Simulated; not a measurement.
Method: DFT PBE, scalar-relativistic, plane waves, PAW. Settings: cutoff 420 eV, Γ-centred meshes spaced at most about 0.3 Å⁻¹, and about 0.25 Å⁻¹ or finer for metals (2π included), Gaussian smearing. No spin polarisation.

Energies over the elements count from the elements' standard structures at the same level (O₂ as a molecule), with no fitted energy shifts.

These are static total energies at zero pressure. Larger cells and other orderings weren't all tried, so the list isn't exhaustive. The cell is a metal run without spin; a magnetic state may lie lower.

A search for Nb3Si2O gave 4 distinct relaxed structures. Coordination counts Nb or Si atoms around O (for each partner element, those within 1.25 times its shortest distance or 1.15 times the sum of covalent radii, where it is the nearest in units of that sum or under 1.3). Cells relaxed within their symmetry can be saddle points.

Task: Which structure of Nb3Si2O came out lowest?

Result: The one with space group P4/mbm (No. 127), reached from: a cell proposed by chemical analogy. It has a = 6.452 Å, c = 4.148 Å, 14.4 Å³/atom, no gap on the mesh. Nb on a site of symmetry 4/m has 2 O at 2.07 Å and 4 Si at 2.54 Å; around Nb on a site of symmetry m2m lie 2 O at 2.36 Å, 2 Si at 2.71 Å and 4 Si at 2.90 Å; Si has 1 Si at 2.33 Å, 2 Nb at 2.54 Å, 2 Nb at 2.71 Å and 4 Nb at 2.90 Å; around O lie 2 Nb at 2.07 Å and 4 Nb at 2.36 Å. Its energy over the elements is −0.73 eV/atom. It lies below the elements, which doesn't yet make it stable against other compounds or structures. An observed structure of this formula, if there is one, may be missing.

```cif
data_structure
_symmetry_space_group_name_H-M 'P4/mbm'
_symmetry_Int_Tables_number 127
_cell_length_a 6.4517
_cell_length_b 6.4517
_cell_length_c 4.1475
_cell_angle_alpha 90.000
_cell_angle_beta 90.000
_cell_angle_gamma 90.000
_cell_volume 172.64
loop_
_atom_site_label
_atom_site_type_symbol
_atom_site_symmetry_multiplicity
_atom_site_Wyckoff_symbol
_atom_site_fract_x
_atom_site_fract_y
_atom_site_fract_z
_atom_site_occupancy
Nb1 Nb 2 a 0.50000 0.50000 0.00000 1
Nb2 Nb 4 h 0.81834 0.31834 0.50000 1
Si1 Si 4 g 0.12782 0.37218 0.00000 1
O1 O 2 b 0.50000 0.50000 0.50000 1
```

Task: How much higher is the P6_3/mmc structure with 14.3 Å³/atom and coordination O 6 (reached from: a cell proposed by chemical analogy)?

Result: 69 meV/atom. It has no gap on its mesh.

Task: How much higher is the P-6m2 structure with 15.8 Å³/atom and coordination O 2 (reached from: random cell)?

Result: 99 meV/atom. It has no gap on its mesh.

Some candidate types were left out of the draw beforehand, so a known form may be missing.
